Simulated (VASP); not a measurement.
# AlAs in VASP: one cell, several levels of theory, part 2 of 2

VASP 6.6.1, plane waves, PAW. The steps go on from the part before.

### 3 r2SCAN at this geometry

Input file INCAR:

```
ENCUT = 520.000000
SIGMA = 0.010000
EDIFF = 1.00e-07
ALGO = Normal
METAGGA = R2SCAN
PREC = Accurate
IBRION = -1
ISIF = 2
ISMEAR = 0
NBANDS = 11
NELM = 120
NSW = 0
LASPH = .TRUE.
LCHARG = .FALSE.
LWAVE = .FALSE.
LREAL = .FALSE.
```

Input file KPOINTS:

```
KPOINTS created by Atomic Simulation Environment
0
Gamma
8 8 8
0 0 0
```

Input file KPOINTS_OPT:

```
special points
6
Reciprocal
0.0000000000 0.0000000000 0.0000000000 1
-0.5000000000 -0.5000000000 0.0000000000 1
-0.3750000000 -0.3750000000 0.2500000000 1
-0.3750000000 0.0000000000 0.3750000000 1
0.0000000000 0.0000000000 0.5000000000 1
-0.5000000000 -0.2500000000 0.2500000000 1
```

Input file POSCAR:

```
Al As
 1.0000000000000000
     0.0000000000000000    2.8389246376999999    2.7821461449000000
     2.8389246376999999    0.0000000000000000    2.7821461449000000
     2.8389246376999999    2.8389246376999999    0.0000000000000000
 Al  As
   1   1
Cartesian
  0.0000000000000000  0.0000000000000000  0.0000000000000000
  1.4194623188500000  1.4194623188500000  1.3910730724500000
```

Launch:

```console
$ mpirun -np 1 vasp_std
```

Standard output, without the iteration lines:

```text
POSCAR found type information on POSCAR AlAs
 POSCAR found :  2 types and       2 ions
 -----------------------------------------------------------------------------
|                                                                             |
|                                                                             |
|     You enforced a specific xc type in the INCAR file but a different       |
|     I HOPE YOU KNOW WHAT YOU ARE DOING!                                     |
|                                                                             |
 -----------------------------------------------------------------------------

 LDA part: xc-table for (None), standard interpolation
 POSCAR, INCAR and KPOINTS ok, starting setup
 FFT: planning ... GRIDC
 FFT: planning ... GRID_SOFT
 FFT: planning ... GRID
 WAVECAR not read
 entering main loop
 Start KPOINTS_OPT (optional k-point list driver)
k-point batch [1-6\6]
```

OSZICAR:

```text
N       E                     dE             d eps       ncg     rms          rms(c)
DAV:   1     0.114403859021E+01    0.11440E+01   -0.31480E+03  1298   0.563E+02
DAV:   2    -0.228457056482E+02   -0.23990E+02   -0.22768E+02  1653   0.923E+01
DAV:   3    -0.239180051916E+02   -0.10723E+01   -0.10700E+01  1663   0.191E+01
DAV:   4    -0.239266316891E+02   -0.86265E-02   -0.86258E-02  1540   0.202E+00
DAV:   5    -0.239267960016E+02   -0.16431E-03   -0.16431E-03  1593   0.272E-01    0.442E+00
DAV:   6    -0.226803213851E+02    0.12465E+01   -0.63132E-01  1464   0.355E+00    0.257E+00
DAV:   7    -0.226828674959E+02   -0.25461E-02   -0.18546E-01  1421   0.200E+00    0.105E+00
DAV:   8    -0.226889939893E+02   -0.61265E-02   -0.11721E-02  1622   0.680E-01    0.195E-01
DAV:   9    -0.226888458399E+02    0.14815E-03   -0.14111E-03  1534   0.164E-01    0.132E-01
DAV:  10    -0.226888841595E+02   -0.38320E-04   -0.12222E-04  1520   0.851E-02    0.411E-02
DAV:  11    -0.226888812253E+02    0.29343E-05   -0.83146E-06  1506   0.140E-02    0.213E-02
DAV:  12    -0.226888821254E+02   -0.90014E-06   -0.45840E-06  1504   0.889E-03    0.425E-03
DAV:  13    -0.226888823300E+02   -0.20460E-06   -0.64501E-07  1456   0.343E-03    0.630E-04
DAV:  14    -0.226888822558E+02    0.74172E-07   -0.21603E-08   829   0.929E-04
   1 F= -.22688882E+02 E0= -.22688882E+02  d E =-.647496E-19
       N       E                     dE             ncg
DAV:   1     0.499123353020E+03   -0.13754E+04      132
DAV:   2     0.355704896230E+03   -0.14342E+03      182
DAV:   3     0.351284094897E+03   -0.44208E+01      170
DAV:   4     0.351255699442E+03   -0.28395E-01      164
DAV:   5     0.351255072715E+03   -0.62673E-03      161
DAV:   6     0.351255052080E+03   -0.20634E-04      178
DAV:   7     0.351255051424E+03   -0.65653E-06      167
DAV:   8     0.351255051402E+03   -0.22008E-07      134
```

From OUTCAR:

```text
k-points           NKPTS =     59   k-points in BZ     NKDIM =     59   number of bands    NBANDS=     11

   NELECT =       8.0000    total number of electrons

   dimension x,y,z NGX =    30 NGY =   30 NGZ =   30
   dimension x,y,z NGXF=    60 NGYF=   60 NGZF=   60

  energy-cutoff  :      520.00
  volume of cell :       44.85
      direct lattice vectors                 reciprocal lattice vectors
     0.000000000  2.838924638  2.782146145    -0.176123027  0.176123027  0.179717374
     2.838924638  0.000000000  2.782146145     0.176123027 -0.176123027  0.179717374
     2.838924638  2.838924638  0.000000000     0.176123027  0.176123027 -0.179717374

 k-points in reciprocal lattice and weights: KPOINTS created by Atomic Simulation Env
   0.00000000  0.00000000  0.00000000       0.002
   0.12500000  0.00000000  0.00000000       0.016
   0.25000000  0.00000000  0.00000000       0.016
   0.37500000 -0.00000000  0.00000000       0.016
   0.50000000  0.00000000  0.00000000       0.008
   0.12500000  0.12500000  0.00000000       0.004
   0.25000000  0.12500000  0.00000000       0.016
   0.37500000  0.12500000  0.00000000       0.016
[... 51 more k-points ...]

 E-fermi :   3.8859

 k-point     1 :       0.0000    0.0000    0.0000
  band No.  band energies     occupation
      1      -8.6228      2.00000
      2       3.7276      2.00000
      3       3.7276      2.00000
      4       3.8287      2.00000
      5       6.5628      0.00000
      6       8.4721      0.00000
      7       8.5068      0.00000
      8       8.5068      0.00000
      9      13.1141      0.00000
     10      13.4846      0.00000
     11      13.5792      0.00000

 k-point     2 :       0.1250    0.0000    0.0000
  band No.  band energies     occupation
      1      -8.4603      2.00000
      2       2.3700      2.00000
      3       3.5519      2.00000
      4       3.6399      2.00000
      5       7.2048      0.00000
      6       8.7719      0.00000
      7       8.7974      0.00000
      8       8.9999      0.00000
      9      12.5680      0.00000
     10      12.8443      0.00000
     11      14.2897      0.00000

 k-point     3 :       0.2500    0.0000    0.0000
  band No.  band energies     occupation
      1      -8.0088      2.00000
      2       0.3272      2.00000
      3       3.2023      2.00000
      4       3.3283      2.00000
      5       6.9481      0.00000
      6       9.1007      0.00000
      7       9.1815      0.00000
      8      10.9072      0.00000
      9      12.5988      0.00000
     10      12.6665      0.00000
     11      13.9955      0.00000

 k-point     4 :       0.3750   -0.0000    0.0000
  band No.  band energies     occupation
      1      -7.4235      2.00000
      2      -1.3105      2.00000
      3       2.9204      2.00000
      4       3.0783      2.00000
      5       6.5836      0.00000
      6       8.9249      0.00000
      7       9.0912      0.00000
      8      12.1733      0.00000
      9      13.9477      0.00000
     10      14.0975      0.00000
     11      14.4529      0.00000

 k-point     5 :       0.5000    0.0000    0.0000
  band No.  band energies     occupation
      1      -7.1098      2.00000
      2      -1.9857      2.00000
      3       2.8174      2.00000
      4       2.9873      2.00000
      5       6.4484      0.00000
      6       8.7906      0.00000
      7       8.9731      0.00000
      8      12.1943      0.00000
      9      15.8417      0.00000
     10      16.1351      0.00000
     11      16.2784      0.00000

 k-point     6 :       0.1250    0.1250    0.0000
  band No.  band energies     occupation
      1      -8.4004      2.00000
      2       2.5045      2.00000
      3       3.1995      2.00000
      4       3.1995      2.00000
      5       7.7838      0.00000
      6       7.9344      0.00000
      7       9.3601      0.00000
      8       9.3601      0.00000
      9      11.8956      0.00000
     10      13.4154      0.00000
     11      14.7372      0.00000

 k-point     7 :       0.2500    0.1250    0.0000
  band No.  band energies     occupation
      1      -8.0382      2.00000
      2       0.8834      2.00000
      3       2.7835      2.00000
      4       2.9210      2.00000
      5       7.5334      0.00000
      6       8.4774      0.00000
      7       9.9694      0.00000
      8       9.9842      0.00000
      9      12.0839      0.00000
     10      13.5976      0.00000
     11      15.2762      0.00000

 k-point     8 :       0.3750    0.1250    0.0000
  band No.  band energies     occupation
      1      -7.4806      2.00000
      2      -0.8000      2.00000
      3       2.4884      2.00000
      4       2.5349      2.00000
      5       7.2566      0.00000
      6       8.9214      0.00000
      7       9.8488      0.00000
      8      10.4532      0.00000
      9      13.7123      0.00000
     10      14.8525      0.00000
     11      15.1626      0.00000

 k-point     9 :       0.5000    0.1250    0.0000
  band No.  band energies     occupation
      1      -7.0387      2.00000
      2      -1.7883      2.00000
      3       2.1157      2.00000
      4       2.5346      2.00000
      5       7.1171      0.00000
      6       8.8157      0.00000
      7       9.4758      0.00000
      8      12.1461      0.00000
      9      13.9471      0.00000
     10      16.0816      0.00000
     11      16.4867      0.00000

 k-point    10 :      -0.3750    0.1250    0.0000
  band No.  band energies     occupation
      1      -7.1579      2.00000
      2      -1.5488      2.00000
      3       1.9654      2.00000
      4       2.7756      2.00000
      5       7.2511      0.00000
      6       8.9178      0.00000
      7       9.2962      0.00000
      8      12.4810      0.00000
      9      13.5900      0.00000
     10      14.4896      0.00000
     11      16.0394      0.00000

 k-point    11 :      -0.2500    0.1250    0.0000
  band No.  band energies     occupation
      1      -7.6977      2.00000
      2      -0.2620      2.00000
      3       2.1265      2.00000
      4       3.1745      2.00000
      5       7.6055      0.00000
      6       9.1990      0.00000
      7       9.2518      0.00000
      8      10.9004      0.00000
      9      11.8832      0.00000
     10      14.3575      0.00000
     11      15.5656      0.00000

 k-point    12 :      -0.1250    0.1250    0.0000
  band No.  band energies     occupation
      1      -8.2045      2.00000
      2       1.3310      2.00000
      3       2.7404      2.00000
      4       3.5324      2.00000
      5       7.8044      0.00000
      6       8.7713      0.00000
      7       8.9159      0.00000
      8      10.0436      0.00000
      9      11.6571      0.00000
     10      13.0413      0.00000
     11      15.3924      0.00000

 k-point    13 :       0.2500    0.2500    0.0000
  band No.  band energies     occupation
      1      -7.7772      2.00000
      2       0.6114      2.00000
      3       2.2956      2.00000
      4       2.2956      2.00000
      5       6.6849      0.00000
      6       8.0228      0.00000
      7      11.2018      0.00000
      8      11.2018      0.00000
      9      12.1016      0.00000
     10      14.3183      0.00000
     11      17.1694      0.00000

 k-point    14 :       0.3750    0.2500    0.0000
  band No.  band energies     occupation
      1      -7.3017      2.00000
      2      -0.4981      2.00000
      3       1.7177      2.00000
      4       1.9997      2.00000
      5       6.6061      0.00000
      6       7.9092      0.00000
      7      11.1129      0.00000
      8      11.6072      0.00000
      9      14.3569      0.00000
     10      15.4551      0.00000
     11      17.1360      0.00000

 k-point    15 :       0.5000    0.2500    0.0000
  band No.  band energies     occupation
      1      -6.8420      2.00000
      2      -1.3946      2.00000
      3       0.9911      2.00000
      4       1.9883      2.00000
      5       6.6415      0.00000
      6       9.3067      0.00000
      7      10.8344      0.00000
      8      11.2080      0.00000
      9      15.0427      0.00000
     10      16.0523      0.00000
     11      17.7840      0.00000

 k-point    16 :      -0.3750    0.2500    0.0000
  band No.  band energies     occupation
      1      -6.7917      2.00000
      2      -1.4732      2.00000
      3       0.5812      2.00000
      4       2.2618      2.00000
      5       6.9370      0.00000
      6      10.2766      0.00000
      7      10.7763      0.00000
      8      11.8476      0.00000
      9      13.1339      0.00000
     10      13.4861      0.00000
     11      17.5190      0.00000

[... the tables of k-points 17 to 59 left out ...]

  Total        0.3261140      0.3261140      0.6568900      0.0000000      0.0000000      0.0000000
  in kB       11.6509769     11.6509769     23.4685134      0.0000000      0.0000000      0.0000000
  external PRESSURE =      15.5901557 kB  Pullay stress =       0.0000000 kB

 POSITION                                       TOTAL-FORCE (eV/Angst)
 -----------------------------------------------------------------------------------
      0.00000      0.00000      0.00000         0.000000      0.000000      0.000000
      1.41946      1.41946      1.39107        -0.000000     -0.000000     -0.000000
 -----------------------------------------------------------------------------------
    total drift:                               -0.000001     -0.000001     -0.000001

  FREE ENERGIE OF THE ION-ELECTRON SYSTEM (eV)
  ---------------------------------------------------
  free  energy   TOTEN  =       -22.6888822558 eV

  energy  without entropy=      -22.6888822558  energy(sigma->0) =      -22.68888226
```

Hardware: 1 MPI rank of Intel Xeon Platinum 8488C, shared host.

The levels at the points of KPOINTS_OPT are read from vasprun.xml.

Band energies at the special points (eV, zero at the top of v, the last band that the electrons fill by count):

| point | v−1 | v | c | c+1 |
| --- | --- | --- | --- | --- |
| Γ | -0.10 | 0.00 | 2.73 | 4.64 |
| X | -2.43 | -2.43 | 1.64 | 2.49 |
| U | -3.61 | -2.04 | 2.45 | 5.23 |
| K | -3.61 | -1.90 | 2.61 | 5.48 |
| L | -1.01 | -0.84 | 2.62 | 4.96 |
| W | -3.37 | -2.98 | 4.59 | 6.06 |

The r2SCAN gap is 1.64 eV and indirect (Γ to X), with 2.73 eV as the least direct one. The pressure is 1.56 GPa; the forces vanish within 0.01 eV/Å.

### 4 What came out

This closing draws on all 2 parts.

```
 level  gap (eV)  pressure (GPa)  unnamed: gap (eV)  unnamed: pressure (GPa)
   PBE      1.29            3.66              1.30                    3.47
r2SCAN      1.64            1.56              1.65                    1.59
```

The gap runs from 1.29 eV (PBE) to 1.64 eV (r2SCAN). At this one volume the pressure spans 1.6 GPa (r2SCAN) to 3.7 GPa (PBE): PBE wants the largest cell and r2SCAN the smallest. The two programs agree on the gap within 0.02 eV, far less than the spread between functionals. The two codes have different PAW datasets and cutoffs. VASP's cell holds 8 valence electrons and the unnamed code's 18.

Wall-clock times with 2 atoms in the input: PBE single point, 23 s; r2SCAN single point, 85 s. They ran on one MPI rank of Intel Xeon Platinum 8488C. The times give a sense of scale, and aren't a controlled comparison. The machines were shared with other jobs, which can slow a run.
